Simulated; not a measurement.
The calculation used DFT PBE, scalar-relativistic, plane waves, PAW. Settings: cutoff 420 eV, Γ-centred meshes spaced at most about 0.3 Å⁻¹, and about 0.25 Å⁻¹ or finer for metals (2π included), Gaussian smearing. No spin polarisation.

Temperature and zero-point effects are left out.

Question: Order these relaxed structures of Li3LaTe by energy, lowest first, with the energy over the lowest of them.
A.

```
CELL_PARAMETERS angstrom
2.77458 1.60190 5.68374
-2.77458 1.60190 5.68374
0.00000 -3.20380 5.68374
ATOMIC_POSITIONS crystal
Li 0.53050 0.03046 0.53050
Li 0.03046 0.53050 0.53050
Li 0.53050 0.53050 0.03046
La 0.87825 0.87825 0.87825
Te 0.23055 0.23055 0.23055
```

B.

```
CELL_PARAMETERS angstrom
5.13399 0.00000 0.00000
0.00000 5.13399 0.00000
0.00000 0.00000 5.13399
ATOMIC_POSITIONS crystal
Li 0.00000 0.50000 0.50000
Li 0.50000 0.50000 0.00000
Li 0.50000 0.00000 0.50000
La 0.00000 0.00000 0.00000
Te 0.50000 0.50000 0.50000
```

Answer: A (0 meV/atom), B (83 meV/atom). Forms: A R3m; B antiperovskite type, Pm-3m. Counting La or Li atoms around Te (for each partner element, those within 1.25 times its shortest distance or 1.15 times the sum of covalent radii, where it is the nearest in units of that sum or under 1.3; a plus sign parts groups by distance over the sum of covalent radii): A has Te 6; B has Te 6+8. Both come from invented guesses. The lowest form computed isn't among them: it has space group I4mm (No. 107), 24.5 Å³/atom and lies 0.33 eV/atom below the best shown.

These runs have no spin–orbit coupling, which can matter for Te. Cells relaxed within their symmetry can be saddle points. Some types were kept out of the candidates beforehand, so the set may lack a known form.
